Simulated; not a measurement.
Level of theory: DFT PBE, scalar-relativistic, plane waves, PAW. All cells share a 420 eV cutoff and Γ-centred k meshes spaced at most about 0.3 Å⁻¹ (about 0.25 or finer for metals, 2π included). No spin polarisation.

Each guess is relaxed in cell and atoms at zero pressure, on a coarse mesh first where it starts far from rest and then on a converged one. The steps can't lower the symmetry of the start, but it can rise. Energies are static (0 K, no zero-point motion).

Two unrelaxed guesses for Ge5As:

A.

Space group F-43m (No. 216). a = 7.845 Å, b = 7.845 Å, c = 7.845 Å, α = 90.00°, β = 90.00°, γ = 90.00°
| atom | site | symmetry | x | y | z |
| --- | --- | --- | --- | --- | --- |
| Ge | 4d | -43m | 0.2500 | 0.2500 | 0.7500 |
| Ge | 16e | .3m | 0.6250 | 0.1250 | 0.8750 |
| As | 4a | -43m | 0.0000 | 0.0000 | 0.0000 |

B.

Space group P6/mmm (No. 191). a = 5.933 Å, b = 5.933 Å, c = 4.831 Å, α = 90.00°, β = 90.00°, γ = 120.00°
| atom | site | symmetry | x | y | z |
| --- | --- | --- | --- | --- | --- |
| Ge | 2d | -6m2 | 0.3333 | 0.6667 | 0.5000 |
| Ge | 3g | mmm | 0.5000 | 0.0000 | 0.5000 |
| As | 1b | 6/mmm | 0.0000 | 0.0000 | 0.5000 |

Question: Which guess leads to the lower structure, and by how much?

Answer: A ends lower, by 194 meV/atom. A: F-43m at 20.1 Å³/atom → F-43m at 20.1 Å³/atom; B: P6/mmm at 24.5 Å³/atom → P6/mmm at 29.5 Å³/atom. Counting Ge atoms around As (those within 1.25 times the shortest such distance or 1.15 times the sum of covalent radii; a plus sign parts nearer from farther groups; the shortest distance is added where it is long for a bond), the end of A has As 16 from 3.3 Å and the end of B has As 6+18 from 4.5 Å. The end of B holds Ge–Ge bonds in all directions (shortest 2.53 Å) and As–As chains (shortest 2.53 Å); in the end of A the shortest Ge–Ge distance is 2.77 Å, near bonding range too and the shortest As–As distance is 5.55 Å. End of A. Conventional cell: a = 7.847 Å. Ge on a site of symmetry 3m is surrounded by 6 Ge at 2.77–2.78 Å, 3 As at 3.25 Å and 3 Ge at 3.25 Å; around Ge on a site of symmetry -43m lie 12 Ge at 3.25 Å and 4 As at 3.40 Å; As has 16 Ge at 3.25–3.40 Å. End of B. Conventional cell: a = 8.990 Å, c = 2.528 Å. Around Ge on a site of symmetry -6m2 lie 5 Ge at 2.53–2.60 Å; Ge on a site of symmetry mmm has 4 Ge at 2.53–2.60 Å; As has 2 As at 2.53 Å.

Ends held by symmetry can be saddle points. Neither end is the lowest form computed: that has space group R-3m (No. 166) and lies 46 meV/atom below the better end. Even the lowest of the cells shown lies +0.47 eV/atom against the elements. Some types were kept out of the candidates beforehand, so the set may lack a known form.
